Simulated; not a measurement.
Theory: DFT PBE, scalar-relativistic, plane waves, PAW. Settings: cutoff 420 eV, Γ-centred meshes spaced at most about 0.3 Å⁻¹, and about 0.25 Å⁻¹ or finer for metals (2π included), Gaussian smearing. No spin polarisation.

These are static total energies at zero pressure.

Compare these two cells of Si3Sb2Te, each relaxed at this level.

A. Space group C2/m (No. 12), monoclinic, a = 17.418 Å, b = 4.402 Å, c = 10.573 Å, β = 112.1°. Si on its first site is surrounded by 1 Si at 2.35 Å, 1 Te at 2.61 Å and 2 Sb at 2.67 Å; Si on its second site has 1 Si at 2.35 Å, 2 Te at 2.59 Å and 1 Sb at 2.60 Å; around Si on its third site lie 1 Si at 2.35 Å and 3 Sb at 2.63–2.69 Å; Sb on its first site has 3 Si at 2.60–2.69 Å; Te has 3 Si at 2.59–2.61 Å; 1 more site not described.

B. Space group C2/m (No. 12), monoclinic, a = 16.015 Å, b = 4.446 Å, c = 10.360 Å, β = 107.2°. Si on its first site is surrounded by 1 Si at 2.35 Å and 3 Sb at 2.62–2.69 Å; Si on its second site has 1 Si at 2.35 Å, 1 Te at 2.61 Å and 2 Sb at 2.68 Å; Si on its third site has 1 Si at 2.38 Å, 2 Te at 2.63 Å and 1 Sb at 2.63 Å; Sb on its first site is surrounded by 3 Si at 2.62–2.68 Å; Te is surrounded by 3 Si at 2.61–2.63 Å; 1 more site not described.

Question: Which placement of the atoms is lower in energy, and by how much?

Answer: B is lower, by 16 meV/atom. The two share one framework of sites and differ in which element sits where. A has space group C2/m (No. 12), 31.3 Å³/atom and no gap on its mesh; B has space group C2/m (No. 12), 29.4 Å³/atom and no gap. Counting all near atoms (for each partner element, those within 1.25 times its shortest distance or 1.15 times the sum of covalent radii, where it is the nearest in units of that sum or under 1.3), A and B both have Si 4, Sb 3, Te 3. A and B both hold Si–Si pairs. Even the lower one lies +0.17 eV/atom against the reference forms of the elements (uncorrected), so neither is stable at this level. Both come from invented guesses. The lowest form computed isn't among them: it has space group P3m1 (No. 156), 28.4 Å³/atom and lies 37 meV/atom below the best shown.

The k mesh leaves some 4 meV/atom of noise in the energy of each metallic cell. Weakly bound directions are ill-defined at this level, which has no dispersion term (C2/m at 31.3 Å³/atom, C2/m at 29.4 Å³/atom), and this can change margins and order among such cells. Spin–orbit coupling, which can matter for Sb and Te, is left out.
